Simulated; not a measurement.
SiS2 as a 2H monolayer, relaxed with r2SCAN in a PAW code. In-plane lattice: a = 3.230 Å, b = 3.230 Å, γ = 120.0°; thickness between the outer nuclei 2.89 Å. Si is surrounded by 6 S at 2.36 Å; S is surrounded by 3 Si at 2.36 Å.

The axes x, y and z are those of this cell:
```xyz
3
Lattice="3.2304 0.0000 0.0000 -1.6152 2.7976 0.0000 0.0000 0.0000 29.3694" Properties=species:S:1:pos:R:3 pbc="T T F"
Si    0.0000    1.8650    9.0000
S     1.6152    0.9325   10.4474
S     1.6152    0.9325    7.5526
```
The sheet repeats along a and b alone.

Unstrained: With r2SCAN the valence top lies at Γ and the conduction bottom at M, 0.469 eV higher; the smallest vertical gap, at M, is 1.399 eV. HSE06 gives an indirect gap of 0.909 eV, from Γ to M; the least direct gap is 1.989 eV at M. Meshes: r2SCAN 12×12×1, HSE06 6×6×1. Strains are changes of length per length, and xy shears are angles. After each strain the atoms were relaxed again with r2SCAN within the symmetry that the strain leaves, so tilts or polar shifts that break it weren't tested; points keep the names that they have in the unstrained zone. Note: simulated data, non-magnetic, for a generated structure that need not be the stable one.

Q: Apply uniaxial +2.0 % along x, other directions held. How far does the gap move, against the unstrained cell?

A: r2SCAN: the gap goes from 0.469 to 0.350 eV (-0.119 eV); the M points, equivalent before, split by 158 meV, and the conduction bottom lies at those like (0, -1/2, 0). HSE06: the gap goes from 0.909 to 0.779 eV (-0.130 eV); the M points, equivalent before, split by 173 meV, and the conduction bottom lies at those like (0, 1/2, 0). The r2SCAN energy rises by 5.4 meV an atom.

Q: Apply xy shear, engineering strain (angle) -2.0 %. How far does the gap move, against the unstrained cell?

A: r2SCAN: the gap goes from 0.469 to 0.324 eV (-0.145 eV). HSE06: the gap goes from 0.909 to 0.759 eV (-0.150 eV). The r2SCAN energy rises by 2.4 meV an atom.

Q: Apply uniaxial -1.0 % along y, other directions held. How far does the gap move, against the unstrained cell?

A: r2SCAN: the gap goes from 0.469 to 0.369 eV (-0.100 eV); the M points, equivalent before, split by 67 meV, and the conduction bottom lies at those like (0, 1/2, 0). HSE06: the gap goes from 0.909 to 0.808 eV (-0.101 eV); the M points, equivalent before, split by 75 meV, and the conduction bottom lies at those like (0, 1/2, 0). The r2SCAN energy rises by 1.5 meV an atom.

Q: Apply in-plane biaxial -1.5 %. How far does the gap move, against the unstrained cell?

A: r2SCAN: the gap goes from 0.469 to 0.384 eV (-0.085 eV). HSE06: the gap goes from 0.909 to 0.832 eV (-0.077 eV). The r2SCAN energy rises by 7.8 meV an atom.

The meshes of the hybrids are coarse, so their gaps aren't converged to the digits shown.

For some runs the program warns that the potential is rough where the density is thin, which bears on empty states near the vacuum.

Wall times with 3 atoms in the input: r2SCAN single point (5 runs), 7.8 to 23 s each; HSE06 single point (5 runs), 57 s to 2.7 min each. They ran on 4 threads of Arm Neoverse V1. Launch command: `dft run input.yaml --threads 4 --pin off --max-ram 5529MiB --backend cpu --events-out ev --progress --plain --runs-dir out`. Each time covers all that its run computed. The hosts were shared, so the times are rough. The program was a development build.
